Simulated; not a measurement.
# InGaN2 (ordering on zincblende) under strain

An ordered 4-atom cell of InGaN2 on the zincblende lattice (P-4m2), relaxed with r2SCAN. It is tetragonal, P-4m2 (No. 115); a = 3.340 Å, c = 4.792 Å in the conventional setting, 13.36 Å³ an atom. Around Ga lie 4 N at 1.97 Å; around N lie 2 Ga at 1.97 Å and 2 In at 2.14 Å; around In lie 4 N at 2.14 Å.

The axes x, y and z are those of this cell:
```xyz
4
Lattice="3.3400 0.0000 0.0000 0.0000 3.3400 0.0000 0.0000 0.0000 4.7918" Properties=species:S:1:pos:R:3 pbc="T T T"
Ga    0.0000    0.0000    0.0000
N     0.0000    1.6700    1.0536
In    1.6700    1.6700    2.3959
N     1.6700    0.0000    3.7382
```

Unstrained: PBE gives a direct gap of 0.324 eV at Γ. r2SCAN gives a direct gap of 0.643 eV at Γ. With HSE06 the gap is 1.370 eV and direct, at Γ. Meshes: PBE 8×8×6, r2SCAN 8×8×6, HSE06 6×6×4. Strains are changes of length per length. After each strain the atoms were relaxed again with r2SCAN within the symmetry that the strain leaves, so tilts or polar shifts that break it weren't tested; points keep the names that they have in the unstrained zone. The cell comes from a prototype generator: it can be a known phase or a hypothetical one. Spin polarisation is off.

Changes of the least gap in eV (an overlap counts as a negative gap):
```tsv
strain	volume change (%)	space group	PBE	r2SCAN	HSE06	energy rise, r2SCAN (meV/atom)
uniaxial -0.71 % along x	-0.7	Pmm2	+0.004	+0.004	+0.011	0.6
uniaxial -1.44 % along z	-1.4	P-4m2	+0.079	+0.081	+0.090	2.0
```

Uniaxial -0.71 % along x, other directions held. HSE06: the gap goes from 1.370 to 1.381 eV (+0.011 eV); with r2SCAN the top three valence levels at Γ, grouped 2+1 from the top over 354 meV, become 1+1+1 over 391 meV. Stress change with r2SCAN, compression positive: xx +2.12, yy +0.45, zz +0.98 GPa.

Uniaxial -1.44 % along z, other directions held. HSE06: the gap goes from 1.370 to 1.460 eV (+0.090 eV); with r2SCAN the top three valence levels at Γ, grouped 2+1 from the top over 354 meV, become 2+1 over 319 meV. Stress change with r2SCAN, compression positive: xx +2.05, yy +2.05, zz +3.35 GPa.

Spin-orbit coupling is left out, which matters wherever the heavy atoms make up the band edges.

The meshes of the hybrids are coarse, so their gaps aren't converged to the digits shown.

The splittings at Γ are without spin-orbit coupling, which regroups them where it is of like size or larger.

Wall-clock times with 4 atoms in the input: PBE single point (2 runs), 4.1 to 6.5 s each on 4 threads; PBE band structure, 5.8 s on 2 threads; r2SCAN single point (3 runs), 11 to 19 s each on 2 to 4 threads; PBE relaxation, 29 s on 2 threads; r2SCAN relaxation, 33 s on 2 threads; HSE06 single point (3 runs), 87 s to 2 min each on 2 to 4 threads. The processor wasn't recorded. Each time covers all that its run computed. The program was a development build.
